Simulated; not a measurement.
**InGa3N4: the band gap up the ladder of functionals**

One table from this session's results is given with a row withheld; the runs are named, their logs left out.

Code: an electronic-structure code. PAW datasets, plane waves. No spin polarisation and no zero-point or thermal motion; the cell was built from a prototype and may be hypothetical.

## Starting point

The cell was relaxed beforehand with r2SCAN.

It is monoclinic, Cm (No. 8); a = 12.063 Å, b = 3.266 Å, c = 5.681 Å, β = 117.8° in the conventional setting, 12.38 Å³ an atom. Ga has 4 N at 1.96–2.02 Å; Ga has 4 N at 1.92–2.01 Å; N has 3 Ga at 1.96 Å and 1 In at 2.12 Å; N has 4 Ga at 2.00–2.02 Å; Ga has 4 N at 1.93–2.00 Å.

As a file:

```xyz
8
Lattice="6.0316 -1.6331 -0.0010 6.0316 1.6331 -0.0010 -2.6488 0.0000 5.0259" Properties=species:S:1:pos:R:3 pbc="T T T"
Ga   -0.9218    0.0000    1.6476
Ga    0.6114    0.0000    4.6000
N     9.4618    0.0000    0.6379
N    -1.1610    0.0000    3.6517
Ga    3.8583    0.0000    4.2105
In    7.9341    0.0000    2.1051
N     2.1073    0.0000    3.3991
N     6.0576    0.0000    1.1017
```

The first run:

The input, input.yaml:

```yaml
crystal:
  lattice:
    - [6.0315617619, -1.6331073453, -0.0010042014]
    - [6.0315617619, 1.6331073453, -0.0010042014]
    - [-2.6488181678, 0.0, 5.0259199159]
  atoms:
    - { symbol: Ga, position: [-0.0044364667, -0.0044364667, 0.3278184434] }
    - { symbol: Ga, position: [0.2516824786, 0.2516824786, 0.915365083] }
    - { symbol: "N", position: [0.8122960329, 0.8122960329, 0.1272487567] }
    - { symbol: "N", position: [0.0633054791, 0.0633054791, 0.7265971838] }
    - { symbol: Ga, position: [0.5038387145, 0.5038387145, 0.8379549528] }
    - { symbol: In, position: [0.74974909, 0.74974909, 0.419138362] }
    - { symbol: "N", position: [0.3232206501, 0.3232206501, 0.6764482319] }
    - { symbol: "N", position: [0.5503440216, 0.5503440216, 0.2194289865] }
kpoints:
  mp_grid: { grid: [8, 8, 6] }
  band_path:
    path:
      - [[0.0, 0.0, 0.0], [-0.2734226578262, 0.2734226578262, 1.402441703958e-17]]
      - [[0.2734226578262, 0.7265773421738, 1.047580356324e-17], [0.5, 0.5, -6.020318935817e-17], [0.0, 0.0, 0.0], [0.5, 0.5, -0.5], [0.2502271385399, 0.7497728614601, -0.5]]
      - [[-0.2502271385399, 0.2502271385399, -0.5], [3.135216560433e-20, 2.679501246375e-20, -0.5], [0.0, 0.0, 0.0]]
      - [[-1.222705567134e-16, 0.5, -0.5], [0.0, 0.0, 0.0], [-1.294756860076e-16, 0.5, 5.237901781622e-18]]
    npoints: 10
hamiltonian:
  xc: pbe
scf:
  occupations: { method: fermi_dirac, width: 0.02 }
  n_extra_bands: 6
output:
  forces: true
  stress: true
  eigenvalues: true
  write_density: true
  write_potential: true
  elf: true
  volumetric_format: npy
```

Started as:

```sh
$ dft run input.yaml --threads 4 --pin off --max-ram 6451MiB --backend cpu --events-out ev --progress --plain --runs-dir out
```

Steps of the session up to this table: PBE bands along the symmetry lines; r2SCAN; HSE06 at the same geometry; PBE+SOC at the same geometry; Single point with PBE0.

One of the session's tables, all rows but one given; the rest of the session is left out.

| level | gap (eV) |
| --- | --- |
| PBE | 1.03 |
| r2SCAN | 1.39 |
| HSE06 | ? |
| PBE+SOC | 1.03 |
| PBE0 | 2.85 |

Q: Estimate the row for HSE06 from the others.

The run gave: gap (eV): 2.18. In the column «gap (eV)» it lies between r2SCAN (1.39) and PBE0 (2.85).

Meshes: PBE 8×8×6, r2SCAN 8×8×6, HSE06 6×6×4, PBE+SOC 8×8×6, PBE0 6×6×4

What this shows: PBE gives the least gap, 1.03 eV, and PBE0 the largest, 2.85 eV. Against HSE06, PBE is short by 1.15 eV, at 47 % of it, and r2SCAN 63 %. PBE0 lies 0.66 eV above HSE06, which differs from it by screening the long-range exchange.

Caveats from the session: Warnings in the runs' records: stress exchange threshold loose, stress scf threshold loose.

Timing: 5 timed runs behind this (inputs of 8 atoms) took 20 s to 5 min of wall time each (median 1.9 min), on 4 threads of Arm Neoverse V1. Among them: PBE band structure, 20 s; r2SCAN single point, 33 s; PBE0 single point, 5 min; HSE06 single point, 5 min. The times give a sense of scale, and aren't a controlled comparison. The hosts were shared with other jobs. The program was a development build.
